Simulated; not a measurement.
Structures of CoPb3: which is lowest?

Plane-wave DFT with scalar-relativistic PAW potentials, cutoff 420 eV, Γ-centred meshes chosen by cell and gap, Gaussian smearing with energies taken to zero width. Every cell was relaxed (cell and atoms) in a run of its own, within the symmetry of its start. Functional: PBE.

Relaxed structures (starts from databases or built by putting these elements on another compound's sites):
A. Fm-3m, 4 atoms in the computed cell, a = 7.443 Å; sites (symmetry × multiplicity) Co m-3m × 4, Pb -43m × 8 + m-3m × 4; start: built
B. P6_3/mmc, 8 atoms in the computed cell, a = 8.961 Å, c = 3.344 Å; sites (symmetry × multiplicity) Co -6m2 × 2, Pb mm2 × 6; start: built

Q: Rank them by energy. Could pressure change the order?

A:
```csv
structure,group,E − E(lowest) (meV/atom),V (Å³/atom),gap on mesh (eV)
B,P6_3/mmc,0.0,29.07,0.00
A,Fm-3m,248,25.77,0.00
```

B is lowest, 248 meV/atom under A. A is denser by 3.30 Å³/atom, so pressure favours it: ΔE/ΔV, with ΔE in eV and 1 eV/Å³ = 160.2 GPa, gives about 12 GPa for equal enthalpy if both cells were rigid, a rough figure since the two compress differently. Other structures may lie lower than all of these, and vibrations aren't counted.

Spin-orbit coupling is left out, which matters for the bands of heavy elements. For Tl, Pb and Bi spin-orbit coupling shifts energies too. Magnetic cells started from one order each; another order can shift an energy by tens of meV per atom.

Timing: of two timed runs behind this (PBE cell relaxation; inputs of 4 to 8 atoms), the shorter took 91 s of wall time and the longer 7.4 min, on one thread of Intel Xeon 6975P-C (Granite Rapids). Launch command: `dft run input.yaml --threads 1 --pin off --max-ram 2560MiB --backend cpu --events-out ev --progress --plain --runs-dir out`. The hosts were shared with other jobs. The program was a development build.
